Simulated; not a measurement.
Theory: DFT PBE, scalar-relativistic, plane waves, PAW. Plane waves to 420 eV, an 8×8×4 mesh through Γ for the 8-atom cell and 0.02 eV Gaussian smearing; no spin polarisation.

Formation energies are uncorrected and count from the elements' standard states at the same level.

Problem. Suggest a trial structure for a tetragonal narrow-gap semiconductor that holds Te and 2 more elements, with a gap near 0.5 eV, a formation energy near −0.50 eV/atom and about 35 Å³ per atom, in a cell of 8 atoms.

Solution. Cd₄Te₃Se, space group P-4m2 (No. 115). Cd on its first site has 2 Se at 2.73 Å and 2 Te at 2.85 Å; Cd on its second site is surrounded by 4 Te at 2.85–2.86 Å; around Te on a site of symmetry -4m2 lie 4 Cd at 2.86 Å; around Se lie 4 Cd at 2.73 Å; 1 more site not described.

```
CELL_PARAMETERS angstrom
4.61101 0.00000 0.00000
0.00000 4.61101 0.00000
0.00000 0.00000 12.99241
ATOMIC_POSITIONS crystal
Cd 0.50000 0.00000 0.61184
Cd 0.00000 0.50000 0.87027
Cd 0.50000 0.00000 0.12973
Cd 0.00000 0.50000 0.38816
Te 0.00000 0.00000 0.00000
Te 0.50000 0.50000 0.25908
Te 0.50000 0.50000 0.74092
Se 0.00000 0.00000 0.50000
```

The volume per atom is 34.53 Å³ and the density is 5.48 g/cm³. The formation energy is −0.498 eV/atom and the gap on the 8×8×4 mesh of the 8-atom cell is 0.48 eV.

The structure comes from a generated guess, relaxed at this level; another structure or a mixture of phases may lie lower. Other answers may fit too; this one was computed.

Spin–orbit coupling, which can matter for Te, is left out. Kohn–Sham gaps at this level usually fall short of measured ones. The missing spin–orbit coupling can work the other way here. The reference forms of Se and Te are held partly by dispersion forces, which this level lacks. A structure relaxed within its symmetry needn't be a true minimum.

Wall time of the runs with 8 atoms in the input, where recorded: PBE single point, 32 s; PBE cell relaxation (2 runs), 3.7 to 14 min each. They ran on one thread of Intel Xeon at 2.5 GHz (Skylake/Cascade Lake). Launch command: `dft run input.yaml --threads 1 --pin off --max-ram 2560MiB --backend cpu --events-out ev --progress --plain --runs-dir out`. The times give a sense of scale, and aren't a controlled comparison. The hosts were shared with other jobs. The program was a development build.
